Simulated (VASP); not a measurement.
Crystal: TcS2.

```
Tc S
1.0
     3.14170   -1.92592    0.00000
     3.14170    1.92592    0.00000
    -0.00309    0.00000    4.43045
Tc S
1 2
Direct
  0.00000 0.00000 0.00000
  0.68790 0.68790 0.28890
  0.31210 0.31210 0.71110
```

The cell comes from a database or a generator and needn't be the stable form of this composition.

Base run:

| Item | Value |
| --- | --- |
| Program | VASP 6.6.1 |
| Functional | PBE |
| Potentials or basis | VASP PAW PBE potentials, release 64 (Tc_pv, S) |
| Cutoff | 520 eV |
| k mesh | 6 × 6 × 4 |
| Occupations | gaussian, width 0.05 eV |
| Spin | collinear spin, ferromagnetic start |
| Starting moments | [0.5, 0.0, 0.0] μB |
| Fixed moment | 3 μB |
| Hubbard terms | Tc d U = 6 eV |

Its results: pressure 8.9 GPa; site moments Tc +3.39; S -0.19 μB; largest force 1.394 eV/Å.

Problem. The run is repeated on the same cell with these changes: fixed moment from 3 μB to 4 μB; hubbard terms from Tc d U = 6 eV to Tc d U = 8 eV. What comes out?

Solution. Pressure 16.3 GPa; site moments Tc +3.93; S -0.03 μB; largest force 1.077 eV/Å.

Caveats: the moment is held away from its start; the total moment is fixed, so each spin has its own Fermi level; forces of over 1 eV/Å show positions far from the minimum, so gaps and moduli don't describe the material at rest.

Timing: of two timed runs behind this (PBE+U single point; inputs of 3 atoms), the shorter took 63 s of wall time and the longer 70 s, on one MPI rank of AMD EPYC 9R45 (Zen 5). Launch command: `mpirun -np 1 vasp_std > vasp.out`. The hosts were shared with other jobs, which can slow a run.
